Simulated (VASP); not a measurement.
The system is SbAs.

```
CELL_PARAMETERS angstrom
0.00000 3.23578 3.23578
3.23578 0.00000 3.23578
3.23578 3.23578 0.00000
ATOMIC_POSITIONS crystal
Sb 0.75000 0.75000 0.75000
As 0.00000 0.00000 0.00000
```

The cell was built by a generator and needn't be a form met in nature.

* Program: VASP 6.6.1
* Task: relaxation of cell and atoms
* Functional: PBE
* Potentials or basis: VASP PAW PBE potentials, release 64 (Sb, As)
* Cutoff: 600 eV
* k mesh: 7 × 7 × 7
* Occupations: gaussian, width 0.05 eV
* Spin: no spin polarisation

At the start: pressure 1.7 GPa; volume 33.88 Å³/atom.

Problem. Where does the relaxation end?

Solution. Over 3 steps the energy falls by 7.6 meV/atom and the volume is 35.33 Å³/atom (+4.3 %); space group F-43m (No. 216, to 0.05 Å).

Step by step:
```csv
step,energy change (eV),largest force (eV/Å),pressure (GPa),volume (Å³)
1,0.0000,0.0000,1.71,67.76
2,-0.0143,0.0000,-0.37,71.36
3,-0.0151,0.0000,0.00,70.66
```

Final structure:
```
Sb As
1.0
     0.00000    3.28135    3.28135
     3.28135    0.00000    3.28135
     3.28135    3.28135    0.00000
Sb As
1 1
Direct
  0.75000 0.75000 0.75000
  0.00000 0.00000 0.00000
```

Timing: the PBE cell relaxation behind this (2 atoms in its input) took 31 s (wall time) on one MPI rank of Intel Xeon 6975P-C (Granite Rapids). Command: `mpirun -np 1 vasp_std > vasp.out`. The host was shared, so the time is rough.
